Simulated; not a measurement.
# BiRh (zincblende): equation of state

The task here is to estimate one member of a computed series from the others.

Method: DFT r²SCAN, scalar-relativistic, plane waves, PAW.

2 further runs of the same task are left out: 1 for a known fault of the program, 1 that didn't finish. Runs told in other sessions of the task aren't counted.

## Starting point

It takes space group F-43m (No. 216, cubic). The conventional cell has a = 6.046 Å, b = 6.046 Å, c = 6.046 Å, α = 90.00°, β = 90.00°, γ = 90.00°. Around Rh (site symmetry -43m) lie 4 Bi at 2.62 Å. Bi (site symmetry -43m) is surrounded by 4 Rh at 2.62 Å.

Coordinates:

```
Rh Bi
1.0
     0.00000    3.02279    3.02279
     3.02279    0.00000    3.02279
     3.02279    3.02279    0.00000
Rh Bi
1 1
Direct
  0.00000 0.00000 0.00000
  0.25000 0.25000 0.25000
```

This cell comes from an earlier session at r²SCAN: 27.620 Å³/atom at 0.01 GPa, on a 10×10×10 mesh.

Volume factors to run: 0.980, 1.020, 0.960, 1.040, 1.070.

The first run:

input.yaml

```yaml
crystal:
  lattice:
    - [0.0, 3.0025012051, 3.0025012051]
    - [3.0025012051, 0.0, 3.0025012051]
    - [3.0025012051, 3.0025012051, 0.0]
  atoms:
    - { symbol: Rh, position: [0.0, 0.0, 0.0] }
    - { symbol: Bi, position: [0.25, 0.25, 0.25] }
basis:
  ecutwfc: 500
  ecutrho_ratio: 4
kpoints:
  mp_grid: { grid: [10, 10, 10] }
hamiltonian:
  xc: r2scan
scf:
  occupations: { method: gaussian, width: 0.05 }
output:
  forces: true
  stress: true
  eigenvalues: true
```

Command:

```sh
$ dft run input.yaml --threads 2 --pin off --max-ram 2662MiB --backend cpu --events-out ev --progress --plain --runs-dir out
```

Among the steps run: Volume × 0.980; Volume × 1.020; Scaling the volume by 0.960; Scaling the volume by 1.040; Volume × 1.070.

One of the session's tables, all rows but one given; the rest of the session is left out.

It belongs to the step «The fit». 

| volume (Å³/atom) | energy (meV/atom) | pressure (GPa) |
| --- | --- | --- |
| 26.515 | 12.14 | 3.71 |
| 27.068 | ? | ? |
| 27.620 | 0.00 | 0.01 |
| 28.172 | 2.73 | -1.53 |
| 28.725 | 10.42 | -2.89 |
| 29.553 | 30.01 | -4.65 |

**Question.** Estimate the row for volume (Å³/atom) = 27.068.

Worked estimate for «energy (meV/atom)». A straight line through the neighbours (26.515, 12.14) and (27.620, 0.00) gives 12.14 + (0.00 − 12.14) × (27.068 − 26.515) / (27.620 − 26.515) = 6.06; a parabola fitted to 3 rows on both sides gives 3.13.

The run gave: energy (meV/atom): 2.88; pressure (GPa): 1.75. In «energy (meV/atom)» the line misses by +3.18 and the parabola by +0.25.

Cost: 6 of the runs behind this (r2SCAN single point; inputs of 2 atoms) needed 6.3 to 44 s of wall time each (median 6.6 s), on 2 threads of Arm Neoverse V1. The hosts were shared with other jobs. The program was a development build.
